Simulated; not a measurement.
This run works on a generated trial structure, not on a known crystal.

Input and command of a plane-wave DFT calculation:

```yaml
crystal:
  lattice:
    - [5.9032771659, -1.5797955426, 0.0]
    - [5.9032771659, 1.5797955426, 0.0]
    - [-0.8648107957, 0.0, 5.3988626726]
  atoms:
    - { symbol: Ta, position: [0.2685285175, 0.2685285175, 0.2513547228] }
    - { symbol: Ta, position: [0.7314714825, 0.7314714825, 0.7486452772] }
    - { symbol: Cu, position: [0.5, 0.5, 0.0] }
    - { symbol: Cu, position: [0.0, 0.0, 0.5] }
    - { symbol: "N", position: [0.6601791153, 0.6601791153, 0.0605446534] }
    - { symbol: "N", position: [0.1586517652, 0.1586517652, 0.5446418341] }
    - { symbol: "N", position: [0.3398208847, 0.3398208847, 0.9394553466] }
    - { symbol: "N", position: [0.8413482348, 0.8413482348, 0.4553581659] }
basis:
  ecutwfc: 420
kpoints:
  mp_grid: { grid: [10, 10, 6] }
hamiltonian:
  xc: pbe
scf:
  occupations: { method: gaussian, width: 0.02 }
output:
  forces: true
  stress: true
  eigenvalues: true
relax:
  adjacent_minimum: "off"
  f_tol: 0.01
  max_steps: 80
  cell: { stress_tol: 0.05 }
```

```bash
dft run input.yaml --threads 1 --pin off --max-ram 2560MiB --backend cpu --events-out ev --progress --plain --runs-dir out
```

Processor: Arm Neoverse V1, 1 thread, on a host shared with other jobs.

**Question.** Estimate time, memory and problem size.

**Answer.** About 3.5 min, peak memory 0.85 GiB. It solves 51 bands at 172 k points (after reduction by symmetry) with about 1985 plane waves (on the last cell), in 29 SCF iterations over 4 ionic steps.
